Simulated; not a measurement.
This log comes from an electronic-structure code, run on a 15-atom cell of Y₂Sc₄O₉ built on the B-type structure (relaxed group C2/m). The cell was relaxed beforehand with r2SCAN.

The cell given to it:
```
CELL_PARAMETERS angstrom
6.83278 -1.63912 -0.06586
6.83278 1.63912 -0.06586
-1.56823 0.00000 8.02377
ATOMIC_POSITIONS crystal
Y 0.63414 0.63414 0.48351
Y 0.36586 0.36586 0.51649
Sc 0.02998 0.02998 0.82365
Sc 0.69218 0.69218 0.13084
Sc 0.30782 0.30782 0.86916
Sc 0.97002 0.97002 0.17635
O 0.12287 0.12287 0.26864
O 0.82584 0.82584 0.03369
O 0.78436 0.78436 0.36747
O 0.46743 0.46743 0.32992
O 0.53257 0.53257 0.67008
O 0.50000 0.50000 0.00000
O 0.17416 0.17416 0.96631
O 0.21564 0.21564 0.63253
O 0.87713 0.87713 0.73136
```

What the program printed (shortened):
```
Crystal: 15 atoms, lattice volume = 179.390 Å³
Basis set: ecut = 500 eV, 4525 PW (Γ)
Bands: 75, of which v1, the nominal top of the filled ones, is band 60 counted from 1 (59 counted from 0)
Symmetry: 4 space group operations
k-points: 76 of 144 (irreducible under 1 space group operation, time reversal used)
SCF converged after 11 iterations
Free energy (F): -21432.901675 eV
Fermi energy:    9.185418 eV
--- Band table (eV; the first three rows and the last of 76) ---
  k-point 0: bands = […, 8.4456, 8.6723, 8.6932, 8.7633, 9.0442, 9.1854, 13.3895, 13.8579, 14.0061, 14.5306, …]
  k-point 1: bands = […, 8.4189, 8.5103, 8.6474, 8.8295, 8.8668, 9.1400, 13.4571, 13.8250, 14.0384, 14.5016, …]
  k-point 2: bands = […, 8.3402, 8.3926, 8.5677, 8.5794, 8.9702, 9.0556, 13.5480, 13.8213, 13.9959, 14.4652, …]
  k-point 75: bands = […, 8.1948, 8.3139, 8.6509, 8.7231, 8.7918, 9.0309, 13.4517, 13.6235, 14.1147, 14.7599, …]
--- Dielectric response (ions clamped): 3 representative field directions + reference, inside a basis on a mesh of 144 k-points ---
  ε∞ (high-frequency dielectric tensor):
        4.258076     0.000000     0.081921
        0.000000     4.462906     0.000000
        0.081921     0.000000     4.478711
  Born effective charges Z* (e; rows j = field, columns β = displacement):
    site 0:
         3.63107    0.00000    0.08508
         0.00000    3.64201    0.00000
         0.08031    0.00000    4.03352
    site 1:
         3.63107    0.00000    0.08508
         0.00000    3.64201    0.00000
         0.08031    0.00000    4.03352
    site 2:
         3.76817    0.00000    0.39276
         0.00000    4.22107    0.00000
         0.42571    0.00000    3.56347
    site 3:
         3.51991    0.00000   -0.16548
         0.00000    3.60400    0.00000
        -0.18413    0.00000    4.04652
    site 4:
         3.51991    0.00000   -0.16548
         0.00000    3.60400    0.00000
        -0.18413    0.00000    4.04652
    site 5:
         3.76817    0.00000    0.39276
         0.00000    4.22107    0.00000
         0.42571    0.00000    3.56347
    site 6:
        -2.42281    0.00000   -0.11410
         0.00000   -2.58847    0.00000
        -0.07255    0.00000   -2.48224
    site 7:
        -2.82874    0.00000   -0.11875
         0.00000   -2.34462    0.00000
        -0.01682    0.00000   -2.37375
    site 8:
        -2.29838    0.00000   -0.54718
         0.00000   -2.29554    0.00000
        -0.60740    0.00000   -2.95988
    site 9:
        -2.28488    0.00000    0.41869
         0.00000   -2.74958    0.00000
         0.30860    0.00000   -2.59725
    site 10:
        -2.28488    0.00000    0.41869
         0.00000   -2.74958    0.00000
         0.30860    0.00000   -2.59725
    site 11:
        -2.16871    0.00000    0.09795
         0.00000   -2.97776    0.00000
         0.13256    0.00000   -2.46078
    site 12:
        -2.82874    0.00000   -0.11875
         0.00000   -2.34462    0.00000
        -0.01682    0.00000   -2.37375
    site 13:
        -2.29838    0.00000   -0.54718
         0.00000   -2.29554    0.00000
        -0.60740    0.00000   -2.95988
    site 14:
        -2.42281    0.00000   -0.11410
         0.00000   -2.58847    0.00000
        -0.07255    0.00000   -2.48224
  ε∞ is read to err by 2.4e-2, Z* by 2.3e-2 e
```

Problem. Reconstruct the input.

Solution.
```yaml
crystal:
  # lattice and atoms as above
kpoints:
  mp_grid: { grid: [6, 6, 4] }
hamiltonian:
  xc: r2scan
scf:
  occupations: { method: fixed }
dielectric: {}
```
The cutoff of 500 eV is the one that these potentials recommend for a meta-GGA. There is no exchange loop, so no exact exchange. A response with clamped ions alone is the dielectric block. Close relatives of this functional can't be ruled out from these lines alone. This is the file that was run; thresholds and some counts can't be read off the log exactly.

It took 2.6 min on 1 × NVIDIA H100 80GB HBM3 with 2 threads of AMD EPYC 7R13 Processor (Zen 3), on a shared host, load about 2.0 per core; peak host memory 7.7 GiB.

(Calculated; spin-unpolarised; the phase may be known or hypothetical.)

For a response run the program warns that the ground state's bands aren't all converged, so ε∞ carries an extra error.
